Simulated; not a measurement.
## H: reading a single point

```
H
1.0
     2.60164   -0.04521    0.02199
    -1.33998    2.40010    0.02225
     0.02925    0.05106    3.62208
H
3
Direct
  0.23203 0.00993 0.30984
  0.97720 0.21736 0.67923
  0.71406 0.73378 0.00809
```

Single point with r2SCAN, no spin polarisation. Cutoff 500 eV, PAW datasets, 8×7×5 (shifted by 0.5, 0, 0 steps) k mesh, fermi-dirac filling (width 0.1 eV).

(1) Is the cell too large or too small?

(2) Metal or insulator?

(3) What do density and ELF say about some of the short contacts?

(4) Where is the largest force?

Origin: a known structure type with other elements, at an estimated volume, so it need not be a known compound. Caveats: the k mesh is coarse if the cell is a metal; atoms or cell far from equilibrium.

Results:

(1) The pressure is -20.1 GPa (compression positive), so with the atoms held at these fractions the cell would first shrink; the forces are large, so a full relaxation may end otherwise. The principal stresses -26.2, -18.8, -15.2 GPa differ, so its shape would change too.

(2) It is a metal, with about 0.68 states/eV a cell as the mean within 0.25 eV of the Fermi level, mostly H s (99 %).

(3) H–H at 1.62 Å: least valence density 0.26 e/Å³ and ELF 0.80 there. These are pseudo-fields; inside the PAW spheres they differ from the all-electron ones.

(4) The largest is on H3: 1.75 eV/Å, components (0.82, 1.54, -0.05). It makes 52° with the line to a nearest neighbour, H1 at 1.62 Å.

Timing: the run behind this (3 atoms in its input) needed 12 s on one thread (processor not recorded). The program was a development build.
